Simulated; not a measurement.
An input:

```yaml
crystal:
  lattice:
    - [-1.5848038465, 1.5848038465, 1.5848038465]
    - [1.5848038465, -1.5848038465, 1.5848038465]
    - [1.5848038465, 1.5848038465, -1.5848038465]
  atoms:
    - { symbol: W, position: [0.0, 0.0, 0.0] }
hamiltonian:
  xc: r2scan
  pseudopotentials:
    kind: paw
    paw:
      W: "pseudopotentials/W.paw"
basis:
  ecutwfc: 500
  fft_grid_basis: typed
kpoints:
  mp_grid: { grid: [23, 23, 23], shift: [0, 0, 0] }
magnetization:
  spin_polarized: false
scf:
  occupations: { method: fermi_dirac, width: 0.1 }
```

and its output:

```
Engine: dft, x86_64-unknown-linux-gnu
Pseudopotentials: kind: paw
Pseudopotential: W, paw, valence charge 14, recommended cutoff 500 eV (meta_gga) 
Functional definition: r2SCAN
  parameter k0 = 0.174
  parameter k1 = 0.065
  parameter a1 = 4.9479
  exchange = r2scan_x(k0 = k0, k1 = k1, a1 = a1)
  correlation = r2scan_c
Crystal: 1 atoms, lattice volume = 15.922 Å³
Basis set: ecut = 500 eV, 381 PW (Γ), exchange–correlation on 96×96×96 points (64 copies of the dense FFT grid, shifted against one another)
Bands: 11, of which v1, the nominal top of the filled ones, is band 7 counted from 1 (6 counted from 0)
Symmetry: 48 space group operations
Space group: Im-3m (ITA 229), of the structure as read, at distance tolerance 2.5e-5 Å
k-points: 364 of 12167
Non-local potential: W, projectors of the file, l = 0: 3, l = 1: 2, l = 2: 2, l = 3: 1
PAW form: soft (Blöchl's): semilocal exchange-correlation on the pseudo side does not see the compensation charge
PAW frozen core: W, regenerated for the run's functional (the file was generated under x = pbe(κ = 0.804, μ = 0.2195149727645171), c = pbe(β = 0.06672455060314922))
PAW one-centre angular grid: W, 590 points (default); XC on 160 Gauss nodes
Initial density: superposition of atomic densities (neutral atoms: chi_scale 0, normalization atom), corrected by the library's trained network
Initial wavefunctions: pseudopotential atomic-orbital guess
Functional: x = r2scan, c = r2scan; τ floored in thin density (d = 2e-4 eV/Å³)
SCF iter   1: F=—  HF=-10397.290199 eV  |F-HF|=—  |Δ(HF+E_count)|=         —  Δρ=6.29e-3  dr2=2.04e-3  dr2_τ=5.19e-2  ethr=1.77e-3  ⟨swp⟩=5.0  Hψ=23545  notcnv=0
SCF iter   2: F=—  HF=-10397.306763 eV  |F-HF|=—  |Δ(HF+E_count)|=   1.66e-2  Δρ=3.62e-3  dr2=4.69e-4  dr2_τ=1.18e-4  ethr=1.46e-5  ⟨swp⟩=2.4  Hψ=9172  notcnv=0
SCF iter   3: F=—  HF=-10397.307353 eV  |F-HF|=—  |Δ(HF+E_count)|=   5.90e-4  Δρ=7.81e-4  dr2=2.31e-5  dr2_τ=1.43e-5  ethr=3.35e-6  ⟨swp⟩=2.6  Hψ=6046  notcnv=0
SCF iter   4: F=—  HF=-10397.307376 eV  |F-HF|=—  |Δ(HF+E_count)|=   2.22e-5  Δρ=4.88e-5  dr2=9.30e-8  dr2_τ=1.22e-7  ethr=1.65e-7  ⟨swp⟩=2.8  Hψ=6309  notcnv=0
iter 5 did not close the SCF: its close was put off for the readings that it lacked (scf_convergence_deferred on its scf_iter line)
SCF iter   5: F=-10397.307376 eV  HF=-10397.307376 eV  |F-HF|=9.40e-9  |Δ(HF+E_count)|=   1.14e-8  Δρ=1.10e-5  dr2=4.80e-9  dr2_τ=3.64e-9  ethr=6.64e-10  ⟨swp⟩=2.8  Hψ=6754  notcnv=0
SCF iter   6: F=-10397.307376 eV  HF=-10397.307376 eV  |F-HF|=5.57e-10  |Δ(HF+E_count)|=   1.02e-8  Δρ=3.04e-6  dr2=4.18e-10  dr2_τ=1.32e-10  ethr=3.43e-11  ⟨swp⟩=1.0  Hψ=11922  notcnv=0
SCF 1 converged in 6 iterations: F = -10397.307376 eV  dr2 = 4.18e-10
SCF converged after 6 iterations
Free energy (F): -10397.307376 eV
Harris-Foulkes:  -10397.307376 eV  (|F-HF|=5.57e-10)
Internal energy: -10397.295144 eV  (E = F + TS)
E sigma→0 (E₀):  -10397.301260 eV
Entropy (-TS):   -0.012232 eV (-12.232 meV/atom)
Fermi energy:    22.341849 eV
--- Per-component energies (eV) ---
  E_band       = -97.478636
  E_kinetic    = 450.710065
  E_local      = -602.335969  (includes V_loc(G=0)·N_el)
  E_nonlocal   = 0.962668
  E_hartree    = 216.456069
  E_xc         = -249.127673
  E_vxc        = -259.995297  (∫ρ·V_xc dr)
  E_paw        = -8593.121370  (= ΣΔE_a)
  E_vpaw       = -133.138671  (= ΣTr[D̂ρ^β])
  E_aug_tail   = -0.000056  (compensation charges beyond the density's cutoff)
  E_vtau       = 13.406618  (kinetic-family band-sum trace: ∫τ·v_τ [+ j·A + Jᵃ·Aᵃ] dr)
  E_ewald      = -1620.250928
  E_core_change = -0.587949  (= ΣΔE_core)
  E_smearing   = -0.012232  (= −TS)
  E_closure    = 0.000000  (closes the sum)
  Σ components = -10397.307376   (vs F -10397.307376, Δ=0.00e0)
```

The run behind this took 10 s (wall time) on one thread (processor not recorded). The program was a development build.
